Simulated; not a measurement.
ZnO in the h-MgO-type structure was put through the program (plane waves). It starts from a guessed cell.

Structure:
```xyz
4
Lattice="2.9745 0.0000 0.0000 -1.4873 2.5760 0.0000 0.0000 0.0000 3.7180" Properties=species:S:1:pos:R:3 pbc="T T T"
Zn    0.0000    1.7174    0.9295
Zn    1.4873    0.8587    2.7885
O     1.4873    0.8587    0.9295
O     0.0000    1.7174    2.7885
```

The log, with set-up remarks and timings taken out:
```
Pseudopotential: Zn, paw, valence charge 12, recommended cutoff 420 eV
Pseudopotential: O, paw, valence charge 6, recommended cutoff 420 eV
Crystal: 4 atoms, lattice volume = 28.489 Å³
Basis set: ecut = 420 eV, 541 PW (Γ)
Bands: 22, of which v1, the nominal top of the filled ones, is band 18 counted from 1 (17 counted from 0)
Symmetry: 24 space group operations
Space group: P63/mmc (ITA 194)
k-points: 76 of 864
preconditioner: auto → none  [insulator: Δε(μ)=1.947 eV  σ=0.020 eV  ℏωp=41.7 eV]
SCF 1 converged in 6 iterations: F = -7765.589559 eV  dr2 = 6.32e-9
relax step 1: F+E_penalty+E_count = -7765.58955909 eV  P = +212.120 GPa  Ω = 28.489 Å³
SCF 2 converged in 6 iterations: F = -7769.786784 eV  dr2 = 1.59e-7
relax step 2: F+E_penalty+E_count = -7769.78678365 eV  P = +108.703 GPa  Ω = 32.849 Å³
SCF 3 converged in 8 iterations: F = -7771.921901 eV  dr2 = 7.73e-9
relax step 3: F+E_penalty+E_count = -7771.92190113 eV  P = +45.849 GPa  Ω = 37.495 Å³
SCF 4 converged in 7 iterations: F = -7772.628683 eV  dr2 = 9.65e-8
relax step 4: F+E_penalty+E_count = -7772.62868304 eV  P = +2.831 GPa  Ω = 42.629 Å³
SCF 5 converged in 6 iterations: F = -7772.631283 eV  dr2 = 3.10e-8
relax step 5: F+E_penalty+E_count = -7772.63128337 eV  P = +0.186 GPa  Ω = 43.019 Å³
SCF 6 converged in 4 iterations: F = -7772.631911 eV  dr2 = 1.35e-8
relax step 6: F+E_penalty+E_count = -7772.63191126 eV  P = +0.151 GPa  Ω = 43.025 Å³
SCF 7 converged in 4 iterations: F = -7772.632025 eV  dr2 = 2.04e-8
relax step 7: F+E_penalty+E_count = -7772.63202473 eV  P = +0.008 GPa  Ω = 43.047 Å³
[…]
relax step 14: F+E_penalty+E_count = -7773.41302350 eV  P = +0.170 GPa  Ω = 47.278 Å³  (SCF on a basis re-selected at this cell)
SCF 15 converged in 4 iterations: F = -7773.413267 eV  dr2 = 1.73e-7
relax step 15: F+E_penalty+E_count = -7773.41326703 eV  P = +0.045 GPa  Ω = 47.397 Å³
SCF 16 converged in 4 iterations: F = -7773.413164 eV  dr2 = 3.56e-8
relax step 16: F+E_penalty+E_count = -7773.41316389 eV  P = +0.003 GPa  Ω = 47.432 Å³
SCF 17 converged in 8 iterations: F = -7773.413913 eV  dr2 = 1.10e-11
relax step 17: F+E_penalty+E_count = -7773.41391277 eV  P = +0.002 GPa  Ω = 47.432 Å³  (SCF on a basis re-selected at this cell)
SCF 18 converged in 4 iterations: F = -7773.413876 eV  dr2 = 3.82e-9
relax step 18: F+E_penalty+E_count = -7773.41387562 eV  P = -0.000 GPa  Ω = 47.445 Å³
SCF 19 converged in 6 iterations: F = -7773.413940 eV  dr2 = 3.54e-11
relax step 19: F+E_penalty+E_count = -7773.41393962 eV  P = -0.001 GPa  Ω = 47.445 Å³  (SCF on a basis re-selected at this cell)
Free energy (F): -7773.413940 eV
Fermi energy:    7.578625 eV
--- Stress (GPa, compression-positive) ---
       -0.004313       0.000000       0.000000
        0.000000      -0.004313       0.000000
        0.000000       0.000000       0.006078
  P = ⅓ Tr σ = -0.0008 GPa (-0.008 kbar)
--- Relaxed structure (15 steps of the walk, 15 accepted, 4 SCFs on fresh bases) ---
  F+E_penalty+E_count = -7773.41393962 eV
  cell:  # Å, volume = 47.4452 Å³
    - [3.444316, 0.000000, 0.000000]
    - [-1.722158, 2.982865, 0.000000]
    - [0.000000, 0.000000, 4.618021]
  atoms:
    - { symbol: Zn, position: [0.333333, 0.666667, 0.250000] }
    - { symbol: Zn, position: [0.666667, 0.333333, 0.750000] }
    - { symbol: O, position: [0.666667, 0.333333, 0.250000] }
    - { symbol: O, position: [0.333333, 0.666667, 0.750000] }
```

Question: What input produced it? Give the YAML.

Answer:
```yaml
crystal:
  # lattice and atoms as above
kpoints:
  mp_grid: { grid: [12, 12, 6] }
hamiltonian:
  xc: pbe
scf:
  occupations: { method: fermi_dirac, width: 0.02 }
relax:
  f_tol: 0.005
  cell: {}
```
The relax steps with a changing cell volume need the relax block with cell. The lines shown narrow the functional down without fixing it; this is the one that was run. Keys that only write grids to files are left aside. This is the file that was run; thresholds and some counts can't be read off the log exactly.

Command: `dft run input.yaml --threads 2 --pin off --max-ram 2211MiB --backend cpu --events-out ev --progress --plain --runs-dir out`.

Values at 0 K without nuclear motion; spin polarisation is off, and the phase may be a hypothetical one.

Wall-clock times with 4 atoms in the input: PBE band structure, 10 s; PBE relaxation, 2.7 min. They ran on 2 threads (processor not recorded). This isn't a like-for-like benchmark. The program was a development build.
